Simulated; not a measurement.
Level of theory: DFT PBE, scalar-relativistic, plane waves, PAW. All cells share a 420 eV cutoff and Γ-centred k meshes spaced at most about 0.3 Å⁻¹ (about 0.25 or finer for metals, 2π included). No spin polarisation.

The zero of energy is the elements' standard structures at the same level; no fitted shifts are applied.

All energies are static (0 K, no zero-point motion). Only the structures computed here compete, so a lower one can exist.

A search for BaY2Si2 gave 6 distinct relaxed structures. Coordination counts Si atoms around Ba and Y (those within 1.25 times the shortest such distance or 1.15 times the sum of covalent radii, 1.27 where that leaves under three; the shortest distance is added where it exceeds 1.18 times the sum of covalent radii). Cells relaxed within their symmetry can be saddle points.

Question: Which structure of BaY2Si2 came out lowest?

Answer: The one with the ThCr2Si2 type, space group I4/mmm (No. 139), reached from: DyMn2Si2 type (I4/mmm). It has a = 4.836 Å, c = 12.269 Å, 28.7 Å³/atom, no gap on the mesh. Ba has 8 Si at 3.66 Å and 8 Y at 3.91 Å; Y has 4 Si at 2.98 Å, 4 Y at 3.42 Å and 4 Ba at 3.91 Å; Si has 1 Si at 2.64 Å, 4 Y at 2.98 Å and 4 Ba at 3.66 Å. Its energy over the elements is −0.45 eV/atom. It lies below the elements, which doesn't yet make it stable against other compounds or structures. An observed structure of this formula, if there is one, may be missing.

```
CELL_PARAMETERS angstrom
-2.41820 2.41820 6.13455
2.41820 -2.41820 6.13455
2.41820 2.41820 -6.13455
ATOMIC_POSITIONS crystal
Ba 0.00000 0.00000 0.00000
Y 0.75000 0.25000 0.50000
Y 0.25000 0.75000 0.50000
Si 0.39261 0.39261 0.00000
Si 0.60739 0.60739 0.00000
```

Question: How much higher is the I4/mmm structure with 32.5 Å³/atom and coordination Ba 8 from 3.9 Å, Y 4 (reached from: CeFe2P2 type (I4/mmm))?

Answer: 151 meV/atom. It has no gap on its mesh.

Question: How much higher is the P4/mmm structure with 31.0 Å³/atom and coordination Ba 8 from 4.2 Å, Y 4 (reached from: BaAs2Pd2 type (P4/mmm))?

Answer: 0.38 eV/atom. It has no gap on its mesh.

Some candidate types were left out of the draw beforehand, so a known form may be missing.
